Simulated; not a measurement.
The elements of this relaxed trial crystal are hidden behind letters.

```
lattice vectors (Å)
   4.9609    0.0000    0.0000
  -2.4805    4.2963    0.0000
   0.0000    0.0000    4.0635
fractional positions
X 0.0000 0.0000 0.0000
Z 0.3333 0.6667 0.0000
Z 0.6667 0.3333 0.0000
Q 0.0000 0.0000 0.5000
```

Level of theory: DFT PBE, scalar-relativistic, plane waves, PAW. The final run on the 4-atom cell used 420 eV, a Γ-centred 12×12×12 mesh, 0.10 eV smearing and no spin polarisation.

| Item | Value |
| --- | --- |
| Space group | P6/mmm (No. 191) |
| Conventional cell | a = 4.961 Å, c = 4.064 Å |
| Volume per atom | 21.65 Å³ |
| Density | 7.35 g/cm³ |
| Energy over the elements | +0.28 eV/atom |
| Gap on the 12×12×12 mesh of the 4-atom cell | 0 eV (a metal) |

Energies are uncorrected and count from the elements' standard states at the same level.

Question: X is a d-block element of period 6, Z is a d-block element of period 5 and Q is a p-block element of period 2. Which elements are they?

Answer: X = Hf, Z = Nb, Q = F, so the formula is HfNb2F. Density times volume gives a mean mass of 7.35 × 21.65/1.6605 = 95.8 u per atom, and this set has 95.8 u. Around Hf lie 2 F at 2.03 Å and 6 Nb at 2.86 Å; around Nb lie 3 Hf at 2.86 Å and 3 Nb at 2.86 Å; F is surrounded by 2 Hf at 2.03 Å. Other sets within the hints have nearly the same mass, so mass alone doesn't settle it; this one was computed.

These runs have no spin–orbit coupling, which can matter for Hf. An odd number of electrons in the primitive cell allows no gap without spin; a larger cell or a magnetic state could open one. The cell is a metal run without spin; a magnetic state may lie lower. A structure relaxed within its symmetry needn't be a true minimum. Another cell of HfNb2F relaxed alike, in P4/mmm, lies 0.82 eV/atom lower, so this cell isn't the stable form at this level.

Wall-clock times with 4 atoms in the input, where recorded: PBE single point (2 runs), 0.93 to 2.3 s each; PBE cell relaxation (3 runs), 12 to 37 s each. They ran on one thread of AMD EPYC 9R45 (Zen 5). Launch command: `dft run input.yaml --threads 1 --pin off --max-ram 2560MiB --backend cpu --events-out ev --progress --plain --runs-dir out`. The times give a sense of scale, and aren't a controlled comparison. The hosts were shared with other jobs. The program was a development build.
